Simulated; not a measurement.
Least direct gap from PBE to r2SCAN

Results calculated with an electronic-structure code, not measured. Kohn-Sham gap and band edges on the k mesh of a periodic cell at fixed atoms; k points in fractions of the reciprocal cell vectors; the gap counts as zero where a band crosses the Fermi level or it is under half the smearing width; plane waves with PAW datasets, Gamma-centred k mesh.

Settings of every row: dispersion none; spin none; occupations gaussian; smearing width 0.02 eV.

Limits: no spin-orbit coupling, which shifts gaps with heavier elements (CdS, As2O5, BaS); no spin polarisation, so any row whose d shell is partly filled may stand in the wrong state; cells from prototypes or lists of computed structures, which needn't be the stable phases (all rows).

Limits of some rows: xc potential rough in thin density (TiO2, B2O3).

Each row is one system, at the same atoms, with functional PBE and with r2SCAN. The wave cutoff is 420 eV in the first and 500 eV in the second. The rows are a selection: systems with far-off first values are left out.

| row | formula | space group | atoms in the cell | V (Å³/atom) | k mesh | PBE (eV) | r2SCAN (eV) |
| --- | --- | --- | --- | --- | --- | --- | --- |
| 1 | CdS | I4mm (107) | 2 | 22.46 | 14x14x14 | 0.958 | 1.516 |
| 2 | As2O5 | C2 (5) | 7 | 12.19 | 8x8x6 | 1.640 | 2.084 |
| 3 | Ga2O3 | Imm2 (44) | 5 | 15.02 | 10x10x10 | 1.711 | 2.221 |
| 4 | P | P6_3/mmc (194) | 12 | 29.28 | 12x12x1 | 2.015 | 2.286 |
| 5 | BaS | P-6m2 (187) | 2 | 32.83 | 6x6x8 | 2.038 | 2.399 |
| 6 | MgS | P4_2/mbc (135) | 16 | 24.06 | 4x4x4 | 2.942 | 3.445 |
| 7 | TiO2 | Fd-3m (227) | 6 | 24.65 | 6x6x6 | 3.274 | ? |
| 8 | B2O3 | I4_1/amd (141) | 10 | 18.14 | 8x8x8 | 4.748 | 5.418 |
| 9 | P2O5 | C2 (5) | 7 | 14.84 | 6x6x4 | 5.199 | 5.860 |

Question: what least direct gap should TiO2 (row 7) have with r2SCAN?

Worked estimate. Take the shift, the second value less the first: 0.558, 0.444, 0.510, 0.271, 0.361, 0.503, 0.670, 0.661 eV in the shown rows, 0.4972 eV in the mean. Its slope on the first value, 0.0573, is under 2.5 standard errors, so the mean serves, with a standard deviation of 0.138 eV. The shift is 0.497 eV, which gives 3.274 + 0.497 = 3.771 eV.

The calculation gave 3.707 eV, a shift of 0.433. The estimate is 0.064 eV too high, within two standard deviations; taking the first value unchanged would miss by 0.433 eV.

Wall times with 2 to 16 atoms in the input: PBE single point (9 runs), 20 s to 4.5 min each; r2SCAN single point (9 runs), 33 s to 6.7 min each. They ran on one thread of various Arm Neoverse and Intel Xeon processors. Launch command of the longest: `dft run input.yaml --threads 1 --pin off --max-ram 2560MiB --backend cpu --events-out ev --progress --plain --runs-dir out`. This isn't a like-for-like benchmark. The hosts were shared, and the program was a development build.
